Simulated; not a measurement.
All numbers below come from an electronic-structure code, DFT PBE, scalar-relativistic, plane waves, PAW. Settings: cutoff 420 eV, Γ-centred meshes spaced at most about 0.3 Å⁻¹, and about 0.25 Å⁻¹ or finer for metals (2π included), Gaussian smearing. No spin polarisation.

Temperature and zero-point effects are left out.

Compare these two cells of Na2ZnCu4, each relaxed at this level.

A.

```
CELL_PARAMETERS angstrom
5.11942 0.00000 0.00000
-2.55971 4.43355 0.00000
0.00000 0.00000 5.00048
ATOMIC_POSITIONS crystal
Na 0.33333 0.66667 0.00000
Na 0.66667 0.33333 0.00000
Zn 0.00000 0.00000 0.00000
Cu 0.50000 0.00000 0.50000
Cu 0.00000 0.50000 0.50000
Cu 0.50000 0.50000 0.50000
Cu 0.00000 0.00000 0.50000
```

B.

```
CELL_PARAMETERS angstrom
4.14784 0.00000 0.00000
-2.07392 3.59213 0.00000
0.00000 0.00000 10.14371
ATOMIC_POSITIONS crystal
Na 0.00000 0.00000 0.81111
Na 0.00000 0.00000 0.18889
Zn 0.00000 0.00000 0.50000
Cu 0.66667 0.33333 0.62227
Cu 0.66667 0.33333 0.37773
Cu 0.33333 0.66667 0.62227
Cu 0.33333 0.66667 0.37773
```

Question: Which would you expect to be lower, and how large is the difference?

Answer: B is lower, by 47 meV/atom. A has space group P6/mmm (No. 191), 16.2 Å³/atom and no gap on its mesh; B has space group P6/mmm (No. 191), 21.6 Å³/atom and no gap. Counting all near atoms (those within 1.25 times the shortest distance at each site; a plus sign parts nearer from farther groups; a slash parts the counts of unlike sites), A has Na 12, Zn 2+6, Cu 8/6+4 and B has Na 7+1, Zn 12+2, Cu 7. The lower one is the more open, so pressure narrows the difference. Even the lower one lies +0.14 eV/atom against the reference forms of the elements (uncorrected), so neither is stable at this level. In A, Na has 6 Cu at 2.90 Å, 3 Na at 2.96 Å and 3 Zn at 2.96 Å; Zn has 2 Cu at 2.50 Å and 6 Na at 2.96 Å; around Cu on a site of symmetry mmm lie 6 Cu at 2.56 Å and 4 Na at 2.90 Å; 1 more site not described. In B, Na has 6 Cu at 3.07 Å and 1 Zn at 3.16 Å; around Zn lie 12 Cu at 2.70 Å and 2 Na at 3.16 Å; Cu is surrounded by 4 Cu at 2.39–2.48 Å, 3 Zn at 2.70 Å and 3 Na at 3.07 Å. Both come from invented guesses.

Cells relaxed within their symmetry can be saddle points.
